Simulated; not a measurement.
# Levels of theory for GaBi (zincblende)

All numbers come from an electronic-structure code. No magnetic order and no zero-point or thermal motion; the cell was built from a prototype and may be hypothetical.

GaBi built on the zincblende prototype, relaxed with r2SCAN. Space group F-43m (No. 216), cubic; conventional cell a = 6.358 Å, 32.12 Å³ an atom. Ga has 4 Bi at 2.75 Å; Bi has 4 Ga at 2.75 Å.

On this one geometry the levels give:

| level | k mesh | gap (eV) | kind | edges | least direct gap (eV) | rough cost |
| --- | --- | --- | --- | --- | --- | --- |
| LDA | 8×8×8 | none (overlap 0.47) | – | – | – | 5 core-seconds |
| PBE | 8×8×8 | none (overlap 0.38) | – | – | – | 8 core-seconds |
| PBE+SOC | 8×8×8 | none (overlap 0.90) | – | – | – | 28 core-seconds |
| r2SCAN | 8×8×8 | none (overlap 0.16) | – | – | – | 14 core-seconds |

All runs use a smearing of 0.02 eV.
Wave cutoffs: 420 eV, 500 eV (r2SCAN).
Costs come from shared machines and give only the order; PBE's includes the band path. The runs had 2 threads of Arm Neoverse V1, with other jobs on the host.

With r2SCAN the bands overlap by 0.16 eV (counted from 1, band 14 peaks at Γ and band 15 bottoms out at L): no gap. PBE+SOC gives no gap: the lowest nominally empty band dips 0.90 eV below the top of the last filled one (its bottom at L, the top at Γ), so the cell is a metal or semimetal at this level.

No level opens a gap, but no hybrid is among them, and semilocal functionals can close a real gap.

Only the levels marked +SOC include spin-orbit coupling.
